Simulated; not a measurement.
## Two states of K4CdCuP2

```yaml
crystal:
  lattice:
    - [3.25893, 5.62722, -0.05285]
    - [-3.20012, 5.59327, 0.04109]
    - [-3.36845, 1.84235, 10.41124]
  atoms:
    - { symbol: Cd, position: [0.98848, 0.00677, 0.00109] }
    - { symbol: K, position: [0.38238, 0.23118, 0.17253] }
    - { symbol: K, position: [0.61656, 0.78453, 0.83073] }
    - { symbol: P, position: [0.08620, 0.82415, 0.26798] }
    - { symbol: P, position: [0.90634, 0.18782, 0.74071] }
    - { symbol: K, position: [0.20901, 0.58399, 0.61600] }
    - { symbol: K, position: [0.78307, 0.41697, 0.37068] }
    - { symbol: Cu, position: [0.47906, 0.97686, 0.49991] }
```

The numbers come from plane-wave PAW DFT: PBE, 420 eV, 3×4×2 Γ-centred k points, fermi-dirac occupations (width 0.0155 eV). Nothing was relaxed. The cell carries a charge of +1 e on a uniform background.

State A: P5 down (collinear spin). State B: no moments (no spin polarisation).

Question: Compare the two self-consistent states.

Answer: State A is lower by 4.9 meV an atom at zero smearing. So small a gap isn't resolved on this mesh where a state is a metal.

```csv
state,free energy (meV/atom),largest moment in a small sphere (μB),net moment (μB/cell),gap on mesh (eV),pressure (GPa),largest force (eV/Å)
A,0.0,0.32,1.13,metal,n/a,1.26
B,4.5,0.00,0.00,metal,n/a,1.13
```

Origin: a cell with a point defect, so it need not be a known compound. Caveats: the k mesh is coarse if the cell is a metal; charged cell with a uniform background.

Timing: of two timed runs behind this (inputs of 8 atoms), the shorter took 24 s of wall time and the longer 65 s, on one thread (processor not recorded). The program was a development build.
